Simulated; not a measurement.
All numbers below come from DFT PBE, scalar-relativistic, plane waves, PAW. All cells share a 420 eV cutoff and Γ-centred k meshes spaced at most about 0.3 Å⁻¹ (about 0.25 or finer for metals, 2π included). No spin polarisation.

All energies are static (0 K, no zero-point motion).

Two forms of SiSn₅ were relaxed alike.

A. Space group I-4m2 (No. 119), tetragonal, a = 5.744 Å, c = 9.593 Å. Si is surrounded by 6 Sn at 2.95–3.02 Å; Sn on a site of symmetry 2mm is surrounded by 2 Si at 2.95 Å, 3 Sn at 3.07–3.09 Å, 1 Sn at 3.42 Å and 4 Sn at 3.70–3.79 Å; around Sn on a second site of symmetry 2mm lie 4 Sn at 2.94–3.07 Å, 1 Si at 3.02 Å and 5 Sn at 3.56–3.79 Å; Sn on a site of symmetry -4m2 is surrounded by 6 Sn at 2.94–3.09 Å.

B. Space group R-3m (No. 166), trigonal, a = 6.728 Å, c = 12.385 Å. Si has 6 Sn at 2.83 Å and 6 Sn at 3.92 Å; Sn on a site of symmetry 2/m is surrounded by 2 Si at 2.83 Å, 6 Sn at 3.23–3.36 Å and 4 Sn at 3.70 Å; around Sn on a site of symmetry 3m lie 4 Sn at 3.08–3.23 Å, 6 Sn at 3.70 Å, 3 Si at 3.92 Å and 3 Sn at 4.02 Å.

**Question.** Which form is favoured at zero pressure, and by what margin per atom?

**Answer.** A is lower, by 83 meV/atom. A has space group I-4m2 (No. 119), 26.4 Å³/atom and no gap on its mesh; B has space group R-3m (No. 166), 27.0 Å³/atom and no gap. Counting Sn atoms around Si (those within 1.25 times the shortest such distance or 1.15 times the sum of covalent radii; the shortest distance is added where it is long for a bond), A has Si 6 from 3.0 Å and B has Si 6. Even the lower one lies +0.18 eV/atom against the reference forms of the elements (uncorrected), so neither is stable at this level. Both come from invented guesses. The lowest form computed isn't among them: it has Si and Sn ordered on diamond sites, space group P-3m1 (No. 164), 33.9 Å³/atom and lies 62 meV/atom below the best shown.

Cells relaxed within their symmetry can be saddle points. Some types were kept out of the candidates beforehand, so the set may lack a known form.
